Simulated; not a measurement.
# A sheet of Sc$_{2}$NF$_{2}$ under strain

A free-standing layer, 5 atoms in a cell of 3.110 × 3.110 Å at 120° (terminated MXene, hcp type), 5.13 Å between its outer nuclei, built from a prototype, its stability not tested in these runs. The program: PBE+D3(BJ), PAW, 420 eV, 15×15×1 mesh. It is strained by x per cent equally along both axes, atoms relaxed; y is the tensile stress along x per length. The small cell can't ripple, as a free sheet would under compression.

```
x (%) y (N/m) vacuum level over E_F (eV)
 -4.0   -11.48                        5.19
 -2.0    -5.35                        5.11
  0.0    -0.01                        5.06
  2.0     4.58                        5.02
  4.0     8.52                        5.01
  7.0        ?                           ?
```

Fit y = c1 x + c2 x² to the other rows, give the stiffness, and predict the missing row.

Least squares on the rows shown. y = 2.496 x − 0.09272 x². The stiffness C11 + C12 is 100 c1 = 250 N/m, and the parabola would peak at x = 13 %, far outside the rows, so that is no strength. At x = 7.0 the fit asked for gives 12.93 N/m. The run gave 13.29 N/m, so the fit is 0.36 N/m too low, 1.5 % of the span of the series, against an rms of 0.02 N/m on the fitted rows. The row lies outside the fitted range. With a term in x³ added, a fit to the same known rows predicts 13.29 N/m, so most of the miss is curvature that the known rows already hold.

In the withheld run the vacuum level lies 5.01 eV over E_F. Spin polarisation was left out, and a magnetic state may lie lower.

Wall times with 5 atoms in the input, where recorded: PBE+D3(BJ) cell relaxation, 41 s; PBE+D3(BJ) relaxation (5 runs), 71 s to 1.7 min each. They ran on one thread (processor not recorded). Each time covers all that its run computed. The program was a development build.
